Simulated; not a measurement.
System: YbCu4Pd (parent space group No. 216, strained and rattled), 6 atoms in the cell.

Level of theory: PBE, plane waves, PAW datasets (generated hard set).

Cutoff 700 eV; k-mesh 3×3×3 Γ-centred; Fermi–Dirac smearing of 0.15 eV; no spin polarisation; no spin–orbit coupling.

```
Yb Cu Pd
1.0
    -0.11703    3.51986    3.47798
     3.45261   -0.04346    3.40440
     3.46818    3.46185   -0.05902
Yb Cu Pd
1 4 1
Direct
  0.36801 0.49632 0.91082
  0.77959 0.87061 0.26481
  0.25572 0.87516 0.27291
  0.76085 0.90565 0.76305
  0.75811 0.38719 0.24945
  0.14811 0.25794 0.64830
```

Question: Is the cell under compression or tension, and by how much?

Answer: The pressure is 5.06 GPa, so at these settings the cell is compressed and would expand.

Question: Which atom feels the largest force? Give all forces.

Answer: Yb1, 0.830 eV/Å.

| atom | Fx (eV/Å) | Fy (eV/Å) | Fz (eV/Å) |
| --- | --- | --- | --- |
| Yb1 | -0.169 | 0.015 | 0.812 |
| Cu2 | 0.379 | -0.208 | -0.388 |
| Cu3 | 0.038 | 0.306 | 0.271 |
| Cu4 | -0.320 | -0.144 | -0.229 |
| Cu5 | 0.196 | 0.227 | -0.181 |
| Pd6 | -0.124 | -0.196 | -0.286 |

The stress includes the program's correction for the finite plane-wave basis.

The k-mesh is coarse, so these values belong to this mesh and can lie far from the converged ones. The open f shell is treated without spin here, so this is a model state and not the ground state.
